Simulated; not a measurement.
Computed with an electronic-structure code, DFT PBE, scalar-relativistic, plane waves, PAW. Cutoff 420 eV, Γ-centred meshes of about 0.25 Å⁻¹ or finer for metals and 0.3 Å⁻¹ for insulators (2π included), Gaussian smearing. No spin polarisation.

Relaxed forms of HPbNO4:

Cell 1.

Space group I-4 (No. 82). a = 4.895 Å, b = 4.895 Å, c = 6.456 Å, α = 90.00°, β = 90.00°, γ = 90.00°
| atom | site | symmetry | x | y | z |
| --- | --- | --- | --- | --- | --- |
| H | 2d | -4.. | 0.5000 | 0.0000 | 0.2500 |
| Pb | 2a | -4.. | 0.0000 | 0.0000 | 0.0000 |
| N | 2b | -4.. | 0.0000 | 0.0000 | 0.5000 |
| O | 8g | 1 | 0.2911 | 0.3965 | 0.8734 |

Cell 2.

Space group Fmm2 (No. 42). a = 4.989 Å, b = 9.808 Å, c = 11.007 Å, α = 90.00°, β = 90.00°, γ = 90.00°
```
atom  site  symmetry       x       y       z
   H    4a       mm2  0.5000  0.0000  0.1885
  Pb    4a       mm2  0.0000  0.0000  0.0203
   N    4a       mm2  0.0000  0.0000  0.2992
   O    8d       .m. 0.7414  0.0000  0.1758
   O    8c       m.. 0.5000  0.3884  0.3461
```

**Question.** Order them by Kohn–Sham gap, widest first, and say which is lowest in energy.

**Answer.** Gaps on the mesh: 2.89 eV for cell 1, 2.05 eV for cell 2. Lowest in energy is cell 2; cell 1 lies 179 meV/atom higher. The widest gap doesn't belong to the lowest form. Counting O atoms around H, N and Pb (those within 1.25 times the shortest such distance or 1.15 times the sum of covalent radii; the shortest distance is added where it is long for a bond): cell 1 (I-4, 11.1 Å³/atom) has H 4 from 1.7 Å, Pb 8 from 2.5 Å, N 4; cell 2 (Fmm2, 19.2 Å³/atom) has H 2, Pb 2, N 2.

Gaps are read on each cell's k mesh and can be smaller between its points; Kohn–Sham gaps at this level usually fall short of measured ones. The missing spin–orbit coupling can work the other way here. No dispersion correction is applied, so the spacing and binding between layers, chains or molecules are poorly described (Fmm2), and this can change margins and order among such cells. These runs have no spin–orbit coupling, which can matter for Pb. With hydrogen, zero-point motion can shift such differences by 10 meV/atom or more. Cells relaxed within their symmetry can be saddle points. Some types were kept out of the candidates beforehand, so the set may lack a known form.

Time and hardware: of two of the runs behind this (PBE cell relaxation; inputs of 7 atoms), the shorter took 39 s of wall time and the longer 58 s, on one thread of Intel Xeon 6975P-C (Granite Rapids). Launch command: `dft run input.yaml --threads 1 --pin off --max-ram 2560MiB --backend cpu --events-out ev --progress --plain --runs-dir out`. The hosts were shared, and the program was a development build.
